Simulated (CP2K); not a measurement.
# Cd2SeS at PBE/DZVP: moving one setting at a time

Aim: start from a run with usual settings and see what each changed setting does to the results.

Method: PBE/DZVP, atoms fixed, no spin polarisation, in CP2K 2026.2.

## (1) The structure to begin with

The structure is trigonal, space group P3m1 (No. 156). The conventional cell has a = 4.251 Å, b = 4.251 Å, c = 6.929 Å, α = 90.00°, β = 90.00°, γ = 120.00°. Around S (site symmetry 3m) lie 4 Cd at 2.55 to 2.57 Å. Se (site symmetry 3m) is surrounded by 4 Cd at 2.63 to 2.66 Å. Cd (site symmetry 3m) has 1 S at 2.55 Å and 3 Se at 2.63 Å as nearest neighbours. Around Cd (site symmetry 3m) lie 3 S at 2.57 Å and 1 Se at 2.66 Å.

As a file:

```cif
data_structure
_symmetry_space_group_name_H-M 'P3m1'
_symmetry_Int_Tables_number 156
_cell_length_a 4.2505
_cell_length_b 4.2505
_cell_length_c 6.9294
_cell_angle_alpha 90.000
_cell_angle_beta 90.000
_cell_angle_gamma 120.000
_cell_volume 108.42
loop_
_atom_site_label
_atom_site_type_symbol
_atom_site_symmetry_multiplicity
_atom_site_Wyckoff_symbol
_atom_site_fract_x
_atom_site_fract_y
_atom_site_fract_z
_atom_site_occupancy
S1 S 1 c 0.66667 0.33333 0.00283 1
Se1 Se 1 b 0.33333 0.66667 0.49805 1
Cd1 Cd 1 c 0.66667 0.33333 0.63519 1
Cd2 Cd 1 b 0.33333 0.66667 0.11393 1
```

The structure type (ordered alloy on wurtzite lattice) is imposed and need not be the compound's stable one.

## (2) The reference run

A small atomic basis brings errors of its own in gap and pressure, and the grid adds noise to the pressure.

Contents of run.inp:

```
&GLOBAL
 PROJECT run
 RUN_TYPE ENERGY_FORCE
 PRINT_LEVEL LOW
&END GLOBAL
&FORCE_EVAL
 METHOD QS
 STRESS_TENSOR ANALYTICAL
 &DFT
  BASIS_SET_FILE_NAME BASIS_MOLOPT
  POTENTIAL_FILE_NAME GTH_POTENTIALS
  &QS
   EXTRAPOLATION USE_GUESS
  &END QS
  &MGRID
   CUTOFF 350
   REL_CUTOFF 50
  &END MGRID
  &XC
   &XC_FUNCTIONAL PBE
   &END XC_FUNCTIONAL
  &END XC
  &KPOINTS
   SCHEME MONKHORST-PACK 5 5 3
   SYMMETRY F
   FULL_GRID F
  &END KPOINTS
  &SCF
   ADDED_MOS 10
   EPS_SCF 1e-6
   MAX_SCF 80
   &DIAGONALIZATION
   &END DIAGONALIZATION
   &MIXING
    METHOD BROYDEN_MIXING
    ALPHA 0.3
   &END MIXING
   &SMEAR
    METHOD FERMI_DIRAC
    ELECTRONIC_TEMPERATURE [K] 232
   &END SMEAR
   &PRINT
    &ITERATION_INFO
    &END ITERATION_INFO
   &END PRINT
  &END SCF
  &PRINT
   &BAND_STRUCTURE
    FILE_NAME bands.bs
    ADDED_MOS 6
    &KPOINT_SET
     UNITS B_VECTOR
     SPECIAL_POINT 0.00000000 0.00000000 0.00000000
     NPOINTS 0
    &END KPOINT_SET
    &KPOINT_SET
     UNITS B_VECTOR
     SPECIAL_POINT 0.50000000 0.00000000 0.00000000
     NPOINTS 0
    &END KPOINT_SET
    &KPOINT_SET
     UNITS B_VECTOR
     SPECIAL_POINT 0.33333333 0.33333333 0.00000000
     NPOINTS 0
    &END KPOINT_SET
    &KPOINT_SET
     UNITS B_VECTOR
     SPECIAL_POINT 0.00000000 0.00000000 0.50000000
     NPOINTS 0
    &END KPOINT_SET
    &KPOINT_SET
     UNITS B_VECTOR
     SPECIAL_POINT 0.50000000 0.00000000 0.50000000
     NPOINTS 0
    &END KPOINT_SET
    &KPOINT_SET
     UNITS B_VECTOR
     SPECIAL_POINT 0.33333333 0.33333333 0.50000000
     NPOINTS 0
    &END KPOINT_SET
   &END BAND_STRUCTURE
  &END PRINT
 &END DFT
 &SUBSYS
  &CELL
   A 4.25054421 0.00000000 0.00000000
   B -2.12527210 3.68107926 0.00000000
   C 0.00000000 -0.00000000 6.92942560
  &END CELL
  &COORD
   SCALED
   S 0.66666667 0.33333333 0.00283204
   Se 0.33333333 0.66666667 0.49804850
   Cd 0.66666667 0.33333333 0.63519200
   Cd 0.33333333 0.66666667 0.11392746
  &END COORD
  &KIND S
   BASIS_SET DZVP-MOLOPT-SR-GTH
   POTENTIAL GTH-PBE
  &END KIND
  &KIND Se
   BASIS_SET DZVP-MOLOPT-SR-GTH
   POTENTIAL GTH-PBE
  &END KIND
  &KIND Cd
   BASIS_SET DZVP-MOLOPT-SR-GTH
   POTENTIAL GTH-PBE
  &END KIND
 &END SUBSYS
 &PRINT
  &STRESS_TENSOR
  &END STRESS_TENSOR
  &FORCES
  &END FORCES
 &END PRINT
&END FORCE_EVAL
```

On the command line:

```bash
> cp2k.psmp -i run.inp
```

Standard output, cut to the lines that bear on the results:

```text
CP2K| version string:                                       CP2K version 2026.2
[...]
                             - Atoms:                                          4
[...]
                             - Spherical basis functions:                     76
[...]
 Number of electrons:                                                         36
[...]
     1 NoMix/Diag. 0.30E+00    0.5     1.72041265      -111.9746457532 -1.12E+02
[...]
    13 Broy./Diag. 0.30E+00    0.8     0.00000082      -111.8654608647  5.99E-06
  *** SCF run converged in    13 steps ***
[...]
  Overlap energy of the core charge distribution:               0.00000000189112
  Self energy of the core charge distribution:               -191.80721808282851
  Core Hamiltonian energy:                                     58.18786976795371
  Hartree energy:                                              39.37620739098710
  Exchange-correlation energy:                                -17.62231994265684
  Electronic entropic energy:                                  -0.00000000001423
  Fermi energy:                                                 0.12543450464802
  Total energy:                                              -111.86546086466764
  Total energy (extrapolated to T->0):                       -111.86546086466052
[...]
 ENERGY| Total FORCE_EVAL ( QS ) energy [hartree]           -111.865456569328288
 FORCES| Atomic forces [hartree/bohr]
 FORCES|   Atom     x               y               z               |f|
 FORCES|      1 -5.18659873E-09  3.74486538E-09  3.57689489E-04   3.57689489E-04
 FORCES|      2  1.91778642E-10  5.16833081E-09 -5.87027687E-04   5.87027687E-04
 FORCES|      3 -1.57035976E-09 -6.09114552E-09  2.87301325E-04   2.87301325E-04
 FORCES|      4  1.25267137E-09  2.51435452E-10  1.14122422E-05   1.14122423E-05
 FORCES| Sum    -5.31250848E-09  3.07348612E-09  6.93753695E-05
 FORCES| Total atomic force                                       6.93753697E-05
 STRESS| Analytical stress tensor [bar]
 STRESS|                        x                   y                   z
 STRESS|      x        2.36642045902E+04   3.86223714037E-01   7.63249415625E-05
 STRESS|      y        3.86223714037E-01   2.36646589629E+04  -1.32026491976E-03
 STRESS|      z        7.63249415625E-05  -1.32026491976E-03   2.42570056404E+04
 STRESS| 1/3 Trace                                             2.38619563978E+04
 STRESS| Determinant                                           1.35840524753E+13
[...]
```

It took 13 s on 2 threads of Arm Neoverse V1, shared host; peak memory 0.31 GiB.

Gap 0.72 eV; pressure 2.4 GPa.

## (3) Change: ALPHA = 0.6

Edit run.inp of step 2 so:

```diff
@@ -35,3 +35,3 @@
     METHOD BROYDEN_MIXING
-    ALPHA 0.3
+    ALPHA 0.6
    &END MIXING
```

On the command line:

```bash
> cp2k.psmp -i run.inp
```

Standard output, cut to the lines that bear on the results:

```text
CP2K| version string:                                       CP2K version 2026.2
[...]
                             - Atoms:                                          4
[...]
                             - Spherical basis functions:                     76
[...]
 Number of electrons:                                                         36
[...]
     1 NoMix/Diag. 0.60E+00    0.6     1.72041265      -111.9746457532 -1.12E+02
[...]
    11 Broy./Diag. 0.60E+00    0.8     0.00000045      -111.8654565044  3.50E-06
  *** SCF run converged in    11 steps ***
[...]
  Overlap energy of the core charge distribution:               0.00000000189112
  Self energy of the core charge distribution:               -191.80721808282851
  Core Hamiltonian energy:                                     58.18787191651544
  Hartree energy:                                              39.37620955857530
  Exchange-correlation energy:                                -17.62231989856184
  Electronic entropic energy:                                  -0.00000000001423
  Fermi energy:                                                 0.12543448074170
  Total energy:                                              -111.86545650442272
  Total energy (extrapolated to T->0):                       -111.86545650441560
[...]
 ENERGY| Total FORCE_EVAL ( QS ) energy [hartree]           -111.865456569328515
 FORCES| Atomic forces [hartree/bohr]
 FORCES|   Atom     x               y               z               |f|
 FORCES|      1 -5.18659314E-09  3.74489658E-09  3.57724526E-04   3.57724526E-04
 FORCES|      2  1.91798369E-10  5.16825171E-09 -5.87056950E-04   5.87056950E-04
 FORCES|      3 -1.57035585E-09 -6.09109300E-09  2.87312784E-04   2.87312784E-04
 FORCES|      4  1.25266887E-09  2.51416591E-10  1.13950224E-05   1.13950225E-05
 FORCES| Sum    -5.31248176E-09  3.07347188E-09  6.93753831E-05
 FORCES| Total atomic force                                       6.93753834E-05
[...]
```

Wall time 11 s (2 threads of Arm Neoverse V1, shared host); peak memory 0.31 GiB.

Against the reference run the gap moves by 0.00 eV and the energy by 0.0 meV/atom.

## (4) Change: EPS_SCF = 1e-4

Edit run.inp of step 3 so:

```diff
@@ -29,3 +29,3 @@
    ADDED_MOS 10
-   EPS_SCF 1e-6
+   EPS_SCF 1e-4
    MAX_SCF 80
@@ -35,3 +35,3 @@
     METHOD BROYDEN_MIXING
-    ALPHA 0.6
+    ALPHA 0.3
    &END MIXING
```

On the command line:

```bash
> cp2k.psmp -i run.inp
```

Standard output, cut to the lines that bear on the results:

```text
CP2K| version string:                                       CP2K version 2026.2
[...]
                             - Atoms:                                          4
[...]
                             - Spherical basis functions:                     76
[...]
 Number of electrons:                                                         36
[...]
     1 NoMix/Diag. 0.30E+00    0.5     1.72041265      -111.9746457532 -1.12E+02
[...]
     9 Broy./Diag. 0.30E+00    0.8     0.00005245      -111.8651405534  4.96E-05
  *** SCF run converged in     9 steps ***
[...]
  Overlap energy of the core charge distribution:               0.00000000189112
  Self energy of the core charge distribution:               -191.80721808282851
  Core Hamiltonian energy:                                     58.18809734522569
  Hartree energy:                                              39.37628285608010
  Exchange-correlation energy:                                -17.62230267378464
  Electronic entropic energy:                                  -0.00000000001421
  Fermi energy:                                                 0.12543303894798
  Total energy:                                              -111.86514055343038
  Total energy (extrapolated to T->0):                       -111.86514055342327
[...]
 ENERGY| Total FORCE_EVAL ( QS ) energy [hartree]           -111.865456568928778
 FORCES| Atomic forces [hartree/bohr]
 FORCES|   Atom     x               y               z               |f|
 FORCES|      1 -5.18680116E-09  3.74278357E-09  3.57250342E-04   3.57250342E-04
 FORCES|      2  1.91448109E-10  5.17097060E-09 -5.86979124E-04   5.86979124E-04
 FORCES|      3 -1.56960922E-09 -6.09098939E-09  2.89122807E-04   2.89122807E-04
 FORCES|      4  1.25327256E-09  2.50250792E-10  9.98114349E-06   9.98114357E-06
 FORCES| Sum    -5.31168971E-09  3.07301556E-09  6.93751688E-05
 FORCES| Total atomic force                                       6.93751691E-05
[...]
```

Run time: 9.5 s. Hardware: 2 threads of Arm Neoverse V1, shared host; peak memory 0.31 GiB.

Against the reference run the gap moves by 0.00 eV and the energy by 0.0 meV/atom.

## (5) Change: XC_FUNCTIONAL = BP

Edit run.inp of step 4 so:

```diff
@@ -19,3 +19,3 @@
   &XC
-   &XC_FUNCTIONAL PBE
+   &XC_FUNCTIONAL BP
    &END XC_FUNCTIONAL
@@ -29,3 +29,3 @@
    ADDED_MOS 10
-   EPS_SCF 1e-4
+   EPS_SCF 1e-6
    MAX_SCF 80
```

On the command line:

```bash
> cp2k.psmp -i run.inp
```

Standard output, cut to the lines that bear on the results:

```text
CP2K| version string:                                       CP2K version 2026.2
[...]
                             - Atoms:                                          4
[...]
                             - Spherical basis functions:                     76
[...]
 Number of electrons:                                                         36
[...]
     1 NoMix/Diag. 0.30E+00    0.5     1.71153963      -112.1330605623 -1.12E+02
[...]
    13 Broy./Diag. 0.30E+00    0.8     0.00000045      -112.0215738913  9.30E-06
  *** SCF run converged in    13 steps ***
[...]
  Overlap energy of the core charge distribution:               0.00000000189112
  Self energy of the core charge distribution:               -191.80721808282851
  Core Hamiltonian energy:                                     58.18832714973566
  Hartree energy:                                              39.37605270960528
  Exchange-correlation energy:                                -17.77873566963274
  Electronic entropic energy:                                  -0.00000000004305
  Fermi energy:                                                 0.12118836961483
  Total energy:                                              -112.02157389127223
  Total energy (extrapolated to T->0):                       -112.02157389125070
[...]
 ENERGY| Total FORCE_EVAL ( QS ) energy [hartree]           -112.021571910114616
 FORCES| Atomic forces [hartree/bohr]
 FORCES|   Atom     x               y               z               |f|
 FORCES|      1 -3.94075821E-09  3.39347456E-09  3.64294913E-04   3.64294913E-04
 FORCES|      2 -1.92528105E-08  1.59549101E-08 -6.73527141E-04   6.73527141E-04
 FORCES|      3 -6.82699955E-09 -2.96058613E-09 -1.53698382E-04   1.53698382E-04
 FORCES|      4  3.80698823E-09 -1.24917318E-09  4.13600410E-04   4.13600410E-04
 FORCES| Sum    -2.62135801E-08  1.51386254E-08 -4.93301997E-05
 FORCES| Total atomic force                                       4.93302090E-05
[...]
```

Wall time 13 s (2 threads of Arm Neoverse V1, shared host); peak memory 0.31 GiB.

Totals of another method or basis aren't compared here.

## (6) Change: CUTOFF = 280

Edit run.inp of step 5 so:

```diff
@@ -15,3 +15,3 @@
   &MGRID
-   CUTOFF 350
+   CUTOFF 280
    REL_CUTOFF 50
@@ -19,3 +19,3 @@
   &XC
-   &XC_FUNCTIONAL BP
+   &XC_FUNCTIONAL PBE
    &END XC_FUNCTIONAL
```

On the command line:

```bash
> cp2k.psmp -i run.inp
```

Standard output, cut to the lines that bear on the results:

```text
CP2K| version string:                                       CP2K version 2026.2
[...]
                             - Atoms:                                          4
[...]
                             - Spherical basis functions:                     76
[...]
 Number of electrons:                                                         36
[...]
     1 NoMix/Diag. 0.30E+00    0.6     1.72041452      -111.9746578659 -1.12E+02
[...]
    13 Broy./Diag. 0.30E+00    0.8     0.00000084      -111.8654730760  5.98E-06
  *** SCF run converged in    13 steps ***
[...]
  Overlap energy of the core charge distribution:               0.00000000189112
  Self energy of the core charge distribution:               -191.80721808282851
  Core Hamiltonian energy:                                     58.18788593296972
  Hartree energy:                                              39.37619347626235
  Exchange-correlation energy:                                -17.62233440424918
  Electronic entropic energy:                                  -0.00000000001423
  Fermi energy:                                                 0.12543459255425
  Total energy:                                              -111.86547307596872
  Total energy (extrapolated to T->0):                       -111.86547307596160
[...]
 ENERGY| Total FORCE_EVAL ( QS ) energy [hartree]           -111.865468740918246
 FORCES| Atomic forces [hartree/bohr]
 FORCES|   Atom     x               y               z               |f|
 FORCES|      1  1.58033716E-09 -1.61327214E-10  3.57437724E-04   3.57437724E-04
 FORCES|      2 -1.62273687E-08  1.46489051E-08 -5.81973128E-04   5.81973129E-04
 FORCES|      3  2.19691793E-08 -1.96795222E-08  1.89999922E-04   1.89999924E-04
 FORCES|      4 -2.20468533E-08  1.36828810E-08  4.19913103E-05   4.19913183E-05
 FORCES| Sum    -1.47247056E-08  8.49093669E-09  7.45582790E-06
 FORCES| Total atomic force                                       7.45584727E-06
[...]
```

It took 13 s on 2 threads of Arm Neoverse V1, shared host; peak memory 0.29 GiB.

Against the reference run the gap moves by 0.00 eV and the energy by -0.1 meV/atom.

## (7) Change: KPOINTS = 3x3x3

Edit run.inp of step 6 so:

```diff
@@ -15,3 +15,3 @@
   &MGRID
-   CUTOFF 280
+   CUTOFF 350
    REL_CUTOFF 50
@@ -23,3 +23,3 @@
   &KPOINTS
-   SCHEME MONKHORST-PACK 5 5 3
+   SCHEME MONKHORST-PACK 3 3 3
    SYMMETRY F
```

On the command line:

```bash
> cp2k.psmp -i run.inp
```

Standard output, cut to the lines that bear on the results:

```text
CP2K| version string:                                       CP2K version 2026.2
[...]
                             - Atoms:                                          4
[...]
                             - Spherical basis functions:                     76
[...]
 Number of electrons:                                                         36
[...]
     1 NoMix/Diag. 0.30E+00    0.4     2.01964119      -111.9746457532 -1.12E+02
[...]
    13 Broy./Diag. 0.30E+00    0.6     0.00000087      -111.8591755303  5.99E-06
  *** SCF run converged in    13 steps ***
[...]
  Overlap energy of the core charge distribution:               0.00000000189112
  Self energy of the core charge distribution:               -191.80721808282851
  Core Hamiltonian energy:                                     58.21804603516454
  Hartree energy:                                              39.36017310177501
  Exchange-correlation energy:                                -17.63017658618231
  Electronic entropic energy:                                  -0.00000000007073
  Fermi energy:                                                 0.12661203441927
  Total energy:                                              -111.85917553025087
  Total energy (extrapolated to T->0):                       -111.85917553021551
[...]
 ENERGY| Total FORCE_EVAL ( QS ) energy [hartree]           -111.859171103785030
 FORCES| Atomic forces [hartree/bohr]
 FORCES|   Atom     x               y               z               |f|
 FORCES|      1 -5.12636640E-09  4.80675380E-09 -3.88903652E-04   3.88903652E-04
 FORCES|      2  4.79196965E-10  4.11582930E-09 -1.59517198E-03   1.59517198E-03
 FORCES|      3 -1.42051620E-09 -6.03058997E-09  1.17860488E-03   1.17860488E-03
 FORCES|      4  1.19198592E-09 -7.25286933E-11  8.74982434E-04   8.74982434E-04
 FORCES| Sum    -4.87569972E-09  2.81946443E-09  6.95116817E-05
 FORCES| Total atomic force                                       6.95116819E-05
[...]
```

It took 10 s on 2 threads of Arm Neoverse V1, shared host; peak memory 0.3 GiB.

Against the reference run the gap moves by -0.02 eV and the energy by +42.8 meV/atom.

## (8) Change: ALPHA = 1.5

Edit run.inp of step 7 so:

```diff
@@ -23,3 +23,3 @@
   &KPOINTS
-   SCHEME MONKHORST-PACK 3 3 3
+   SCHEME MONKHORST-PACK 5 5 3
    SYMMETRY F
@@ -35,3 +35,3 @@
     METHOD BROYDEN_MIXING
-    ALPHA 0.3
+    ALPHA 1.5
    &END MIXING
```

On the command line:

```bash
> cp2k.psmp -i run.inp
```

Standard output, cut to the lines that bear on the results:

```text
CP2K| version string:                                       CP2K version 2026.2
[...]
                             - Atoms:                                          4
[...]
                             - Spherical basis functions:                     76
[...]
 Number of electrons:                                                         36
[...]
     1 NoMix/Diag. 0.15E+01    0.5     1.72041265      -111.9746457532 -1.12E+02
[...]
    14 Broy./Diag. 0.15E+01    0.8     0.00000025      -111.8654569562  1.97E-06
  *** SCF run converged in    14 steps ***
[...]
  Overlap energy of the core charge distribution:               0.00000000189112
  Self energy of the core charge distribution:               -191.80721808282851
  Core Hamiltonian energy:                                     58.18787127398119
  Hartree energy:                                              39.37620970790223
  Exchange-correlation energy:                                -17.62231985717519
  Electronic entropic energy:                                  -0.00000000001423
  Fermi energy:                                                 0.12543448300450
  Total energy:                                              -111.86545695624339
  Total energy (extrapolated to T->0):                       -111.86545695623627
[...]
 ENERGY| Total FORCE_EVAL ( QS ) energy [hartree]           -111.865456569328572
 FORCES| Atomic forces [hartree/bohr]
 FORCES|   Atom     x               y               z               |f|
 FORCES|      1 -5.18658678E-09  3.74489516E-09  3.57718559E-04   3.57718559E-04
 FORCES|      2  1.91793280E-10  5.16826376E-09 -5.87049522E-04   5.87049522E-04
 FORCES|      3 -1.57035641E-09 -6.09111236E-09  2.87291462E-04   2.87291462E-04
 FORCES|      4  1.25266618E-09  2.51430989E-10  1.14148811E-05   1.14148812E-05
 FORCES| Sum    -5.31248372E-09  3.07347755E-09  6.93753800E-05
 FORCES| Total atomic force                                       6.93753803E-05
[...]
```

Run time: 13 s. Hardware: 2 threads of Arm Neoverse V1, shared host; peak memory 0.31 GiB.

Against the reference run the gap moves by 0.00 eV and the energy by 0.0 meV/atom.

## (9) What moved

| change | ends | gap (eV) | energy (meV/atom) | pressure (GPa) | time |
| --- | --- | --- | --- | --- | --- |
| none | converged | 0.72 | 0 | 2.4 | 13 s |
| ALPHA = 0.6 | converged | 0.00 | 0.0 | 0.0 | 11 s |
| EPS_SCF = 1e-4 | converged | 0.00 | 0.0 | 0.0 | 9.5 s |
| XC_FUNCTIONAL = BP | converged | -0.05 | – | +0.3 | 13 s |
| CUTOFF = 280 | converged | 0.00 | -0.1 | 0.0 | 13 s |
| KPOINTS = 3x3x3 | converged | -0.02 | +42.8 | +0.4 | 10 s |
| ALPHA = 1.5 | converged | 0.00 | 0.0 | 0.0 | 13 s |

The first row holds values, the others changes from it. Keys are the program's: temperature in eV (tblite) or K (CP2K), cutoffs in Ry, CUTOFP in Å. Among the numerical settings, KPOINTS = 3x3x3 moves the energy most (+42.8 meV/atom). The changed runs test settings; they are no properties of the crystal.
